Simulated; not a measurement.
**Formation energy of MoSi2-type HfSi₂**

Computed with an electronic-structure code (plane waves, PAW, 420 eV cutoff): PBE, scalar-relativistic, no spin polarisation, Γ-centred 14×14×14 mesh, 0.05 eV Gaussian smearing; PAW files: the program's generated set soft_2.

The start was a prototype's sites filled with these elements. The Crystallography Open Database lists the compound in space group Cmcm, so this is a trial structure.

The structure is tetragonal, space group I4/mmm (No. 139). The conventional cell has a = 3.273 Å, b = 3.273 Å, c = 9.056 Å, α = 90.00°, β = 90.00°, γ = 90.00°. Around Hf (site symmetry 4/mmm) lie 10 Si at 2.85 to 2.86 Å and 4 Hf at 3.27 Å. Si (site symmetry 4mm) is surrounded by 4 Si at 2.60 Å and 5 Hf at 2.85 to 2.86 Å. (Neighbours are counted to 15 % beyond the shortest distance.)

The elements were computed in their standard states with the same datasets, cutoff and functional. Total energies depend on the potentials used, so only differences within one code and one set of settings carry meaning.

Energy of the relaxed cell (3 atoms, smearing extrapolated to zero): -16993.958 eV. Elements, in eV/atom: Hf -15721.362, Si -635.810.

Problem. What is the formation energy?

Solution. [-16993.958 − (1 × -15721.362 + 2 × -635.810)] / 3 = -0.33 eV/atom, or -31 kJ per mole of atoms.

The value is for 0 K, without zero-point energy. A negative value shows stability against the elements alone, not against other compounds or structures.

Spin–orbit coupling, which matters for such heavy elements, is left out.

The PBE single point behind this (3 atoms in its input) needed 52 s on 2 threads of Arm Neoverse V1, with a peak memory of 0.8 GiB. Command: `dft run input.yaml --threads 2 --pin off --max-ram 2662MiB --backend cpu --events-out ev --progress --plain --runs-dir out`. The host was shared with other jobs. The program was a development build.
